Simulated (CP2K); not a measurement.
PtS in CP2K: the effect of functional

Crystal: PtS.

```xyz
2
Lattice="3.7725 0.0000 0.0000 1.8862 3.2671 0.0000 1.8862 1.0890 3.0802" Properties=species:S:1:pos:R:3 pbc="T T T"
Pt    3.7725    2.1780    1.5401
S     0.0000    0.0000    0.0000
```

The cell comes from a database or a generator and needn't be the stable form of this composition.

Alike in all runs:

| Property | Result |
| --- | --- |
| Program | CP2K 2026.2 |
| Potentials or basis | POTENTIAL_UZH Pt GTH-PBE-q18, S GTH-PBE-q6; TZVP-MOLOPT-PBE-GTH basis |
| Density cutoff | 9184 eV |
| k mesh | 9 × 9 × 9 |
| Occupations | fermi-dirac, width 0.05 eV |
| Spin | no spin polarisation |

| functional | pressure (GPa) |
| --- | --- |
| PBE | -16.1 |
| LDA | -23.4 |
| PBEsol | -21.3 |
| BLYP | -8.2 |
| rev-vdW-DF2 | -17.0 |
| RPBE | ? |
| r2SCAN | -18.5 |

Question: What does the run with functional RPBE give?

Answer: Pressure -13.6 GPa.

Caveats: the basis of atomic orbitals isn't converged, which shifts pressures, moduli and gaps; the potentials were made for another functional, which shifts forces and pressure (some runs).

Wall-clock times with 2 atoms in the input: BLYP single point, 30 s; LDA band structure, 30 s; RPBE single point, 31 s; PBE single point, 31 s; PBEsol band structure, 31 s; rev-vdW-DF2 single point, 33 s; r2SCAN band structure, 74 s. They ran on one thread of Arm Neoverse V1. Each time covers all that its run computed. The hosts were shared with other jobs.
